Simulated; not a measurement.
Input

```yaml
crystal:
  lattice:
    - [-1.6276710318, 1.6276710318, 1.6276710318]
    - [1.6276710318, -1.6276710318, 1.6276710318]
    - [1.6276710318, 1.6276710318, -1.6276710318]
  atoms:
    - { symbol: Ta, position: [0.0, 0.0, 0.0] }
hamiltonian:
  xc: lda
  pseudopotentials:
    kind: paw_fr
    paw:
      Ta: "pseudopotentials/Ta.paw"
basis:
  ecutwfc: 420
  fft_grid_basis: typed
kpoints:
  mp_grid: { grid: [14, 14, 14], shift: [0, 0, 0] }
magnetization:
  noncollinear: true
  spin_orbit: true
scf:
  occupations: { method: fermi_dirac, width: 0.1 }
```

Terminal output

```
Warning: the record states the generating functional pbe (its physics header spells it `PBE`), which answers neither for hamiltonian.xc's functional nor for the lda family's — results may be inconsistent (PPs are generated against a specific XC)
Engine: dft, aarch64-unknown-linux-gnu
Pseudopotentials: kind: paw_fr
Pseudopotential: Ta, paw_fr, valence charge 13, recommended cutoff 420 eV (normal) 
Functional definition: SPW92
  exchange = slater_x
  correlation = pw_c
non-collinear run that drives no moment, with spin-orbit: no starting moment large enough to seed its density (crystal.atoms[].spin), no starting occupations that ask for one, no magnetisation constraint and no magnetic field, so the semilocal B_xc is pinned to zero
Crystal: 1 atoms, lattice volume = 17.249 Å³
Basis set: ecut = 420 eV, 321 PW (Γ)
Bands: 22, of which v1, the nominal top of the filled ones, is band 13 counted from 1 (12 counted from 0)
Symmetry: 48 space group operations + 48 with time reversal
Magnetic group: BNS 229.141 (UNI 1643), of the structure as read, at distance tolerance 2.6e-5 Å
k-points: 104 of 2744
Projection manifold: j_resolved (fully-relativistic pseudo-atomic orbitals)
Non-local potential: Ta, projectors of the file, l = 0: 3, l = 1: 4, l = 2: 4, l = 3: 2
PAW form: soft (Blöchl's): semilocal exchange-correlation on the pseudo side does not see the compensation charge
PAW frozen core: Ta, regenerated for the run's functional, and the local potential with it (the file was generated under x = pbe(κ = 0.804, μ = 0.2195149727645171), c = pbe(β = 0.06672455060314922))
PAW one-centre angular grid: Ta, 590 points (default); XC on 64 Gauss nodes
Initial density: superposition of atomic densities (chi_scale 0.1, normalization cell)
Initial wavefunctions: pseudopotential atomic-orbital guess
Functional: x = slater, c = lda
SCF iter   1: F=—  HF=-9704.370246 eV  |F-HF|=—  |Δ(HF+E_count)|=         —  Δρ=3.84e-2  dr2=2.23e-1  dr2_m=0.00e0 (ungated)  ethr=3.10e-3  |M|=0.00e0 ∫|m|=0.00e0 μB  |m|>n=0.0e0 m-floor=0.0e0 τ_xc=0.0e0  β_m=0.30  ⟨swp⟩=6.1  Hψ=5881  notcnv=0  defer=4
SCF iter   2: F=—  HF=-9704.311004 eV  |F-HF|=—  |Δ(HF+E_count)|=   5.92e-2  Δρ=2.35e-2  dr2=6.77e-2  dr2_m=0.00e0 (ungated)  ethr=1.72e-3  |M|=0.00e0 ∫|m|=0.00e0 μB  |m|>n=0.0e0 m-floor=0.0e0 τ_xc=0.0e0  β_m=0.50  ⟨swp⟩=2.0  Hψ=1863  notcnv=0  defer=254
SCF iter   3: F=—  HF=-9704.298735 eV  |F-HF|=—  |Δ(HF+E_count)|=   1.23e-2  Δρ=4.43e-3  dr2=1.18e-3  dr2_m=0.00e0 (ungated)  ethr=5.21e-4  |M|=0.00e0 ∫|m|=0.00e0 μB  |m|>n=0.0e0 m-floor=0.0e0 τ_xc=0.0e0  β_m=0.67  ⟨swp⟩=2.7  Hψ=1859  notcnv=0  defer=266
SCF iter   4: F=—  HF=-9704.299567 eV  |F-HF|=—  |Δ(HF+E_count)|=   8.31e-4  Δρ=9.92e-5  dr2=5.72e-7  dr2_m=0.00e0 (ungated)  ethr=9.10e-6  |M|=0.00e0 ∫|m|=0.00e0 μB  |m|>n=0.0e0 m-floor=0.0e0 τ_xc=0.0e0  β_m=0.69  ⟨swp⟩=1.9  Hψ=1446  notcnv=0  defer=266
SCF iter   5: F=—  HF=-9704.299569 eV  |F-HF|=—  |Δ(HF+E_count)|=   2.08e-6  Δρ=3.98e-5  dr2=6.60e-8  dr2_m=0.00e0 (ungated)  ethr=7.69e-10  |M|=0.00e0 ∫|m|=0.00e0 μB  |m|>n=0.0e0 m-floor=0.0e0 τ_xc=0.0e0  β_m=0.84  ⟨swp⟩=3.0  Hψ=2830  notcnv=0
SCF iter   6: F=-9704.299569 eV  HF=-9704.299569 eV  |F-HF|=1.08e-9  |Δ(HF+E_count)|=   1.29e-8  Δρ=4.36e-6  dr2=1.78e-9  dr2_m=0.00e0 (ungated)  ethr=5.07e-10  |M|=0.00e0 ∫|m|=0.00e0 μB  |m|>n=0.0e0 m-floor=0.0e0 τ_xc=0.0e0  ⟨swp⟩=1.0  Hψ=2865  notcnv=0
SCF 1 converged in 6 iterations: F = -9704.299569 eV  dr2 = 1.78e-9
SCF converged after 6 iterations
Magnetization: |M| = 0.0000 μB,  M = (+0.0000, +0.0000, +0.0000) μB
Absolute magnetization: 0.0000 μB (∫|m|)
  site 0: m = (+0.0000, +0.0000, +0.0000) μB, |m| = 0.0000 μB  (R = 1.16 Å)
Free energy (F): -9704.299569 eV
Harris-Foulkes:  -9704.299569 eV  (|F-HF|=1.08e-9)
Internal energy: -9704.259136 eV  (E = F + TS)
E sigma→0 (E₀):  -9704.279352 eV
Entropy (-TS):   -0.040433 eV (-40.433 meV/atom)
Fermi energy:    19.198783 eV
--- Per-component energies (eV) ---
  E_band       = -97.845040
  E_kinetic    = 367.710821
  E_local      = -529.204760  (includes V_loc(G=0)·N_el)
  E_nonlocal   = 17.838021
  E_hartree    = 184.164080
  E_xc         = -217.016617
  E_vxc        = -204.494049  (∫ρ·V_xc dr)
  E_paw        = -8167.760232  (= ΣΔE_a)
  E_vpaw       = -118.024121  (= ΣTr[D̂ρ^β])
  E_aug_tail   = 0.000133  (compensation charges beyond the density's cutoff)
  E_ewald      = -1360.259584
  E_core_change = 0.269003  (= ΣΔE_core)
  E_smearing   = -0.040433  (= −TS)
  E_closure    = 0.000000  (closes the sum)
  Σ components = -9704.299569   (vs F -9704.299569, Δ=0.00e0)
```

Run time: a run of the calculation behind this took 2.2 s on 4 threads (processor not recorded). The program was a development build.
